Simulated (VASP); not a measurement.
**TiN (a cell with a defect): relaxation of cell and atoms with PBEsol**

The system is TiN (a cell with a defect).

```
Ti N
1.0
     4.24000    0.00000    0.00000
     0.00000    4.24000    0.00000
     0.00000    0.00000    4.24000
Ti N
3 3
Direct
  0.00000 0.50000 0.50000
  0.50000 0.00000 0.50000
  0.50000 0.50000 0.00000
  0.50000 0.00000 0.00000
  0.00000 0.50000 0.00000
  0.00000 0.00000 0.50000
```

The cell was built by a generator and needn't be a form met in nature.

```json
{"Program": "VASP 6.6.1", "Task": "relaxation of cell and atoms", "Functional": "PBEsol", "Potentials or basis": "VASP PAW PBE potentials, release 64 (Ti_sv, N)", "Cutoff": "600 eV", "k mesh": "10 × 10 × 10", "Occupations": "methfessel-paxton, width 0.2 eV", "Spin": "no spin polarisation", "Further INCAR settings": "ALGO = Normal; EDIFF = 1e-06; IBRION = 2; EDIFFG = -0.02; NSW = 40; ISIF = 3"}
```

- Relaxed volume: 11.37 Å³/atom
- Relaxed cell: a = 4.086 Å, b = 4.086 Å, c = 4.086 Å, α = 90.00°, β = 90.00°, γ = 90.00°
- Space group after relaxing (to 0.05 Å): Pm-3m (No. 221)
- Energy gained by relaxing: 89.3 meV/atom
- Ionic steps: 4
- Pressure after relaxing: -0.1 GPa
- Band gap on the k mesh: none (metal or under the smearing width)

Step by step:
```
step  energy change (eV)  largest force (eV/Å)  pressure (GPa)  volume (Å³)
   1              0.0000                0.0000          -19.44        76.23
   2              0.2144                0.0000           34.27        60.45
   3             -0.5354                0.0000           -0.62        68.41
   4             -0.5357                0.0000           -0.08        68.24
```

Final structure:
```cif
data_structure
_symmetry_space_group_name_H-M 'P 1'
_symmetry_Int_Tables_number 1
_cell_length_a 4.0865
_cell_length_b 4.0865
_cell_length_c 4.0865
_cell_angle_alpha 90.000
_cell_angle_beta 90.000
_cell_angle_gamma 90.000
_cell_volume 68.24
loop_
_atom_site_label
_atom_site_type_symbol
_atom_site_fract_x
_atom_site_fract_y
_atom_site_fract_z
_atom_site_occupancy
Ti1 Ti 0.00000 0.50000 0.50000 1
Ti2 Ti 0.50000 0.00000 0.50000 1
Ti3 Ti 0.50000 0.50000 0.00000 1
N1 N 0.50000 0.00000 0.00000 1
N2 N 0.00000 0.50000 0.00000 1
N3 N 0.00000 0.00000 0.50000 1
```

Levels at points of the mesh, in eV from the Fermi level:
| k point | band 23 | band 24 | band 25 | band 26 | band 27 | band 28 |
| --- | --- | --- | --- | --- | --- | --- |
| (0.00, 0.00, 0.00) | -0.97 | -0.97 | -0.97 | 0.27 | 0.27 | 0.27 |
| (0.50, 0.00, 0.00) | -1.23 | -0.94 | -0.94 | -0.63 | 1.09 | 1.09 |
| (0.50, 0.50, 0.00) | -2.53 | -1.05 | -0.31 | 0.52 | 0.52 | 0.80 |
| (0.50, 0.50, 0.50) | -0.15 | -0.15 | -0.02 | -0.02 | -0.02 | 0.62 |

It took 2.4 min on 4 MPI ranks on Intel(R) Xeon(R) Platinum 8559C (Emerald Rapids) (shared host), peak memory 0.29 GiB a rank.

Caveat: the PAW data sets were made with another functional, which shifts forces and pressure a little.
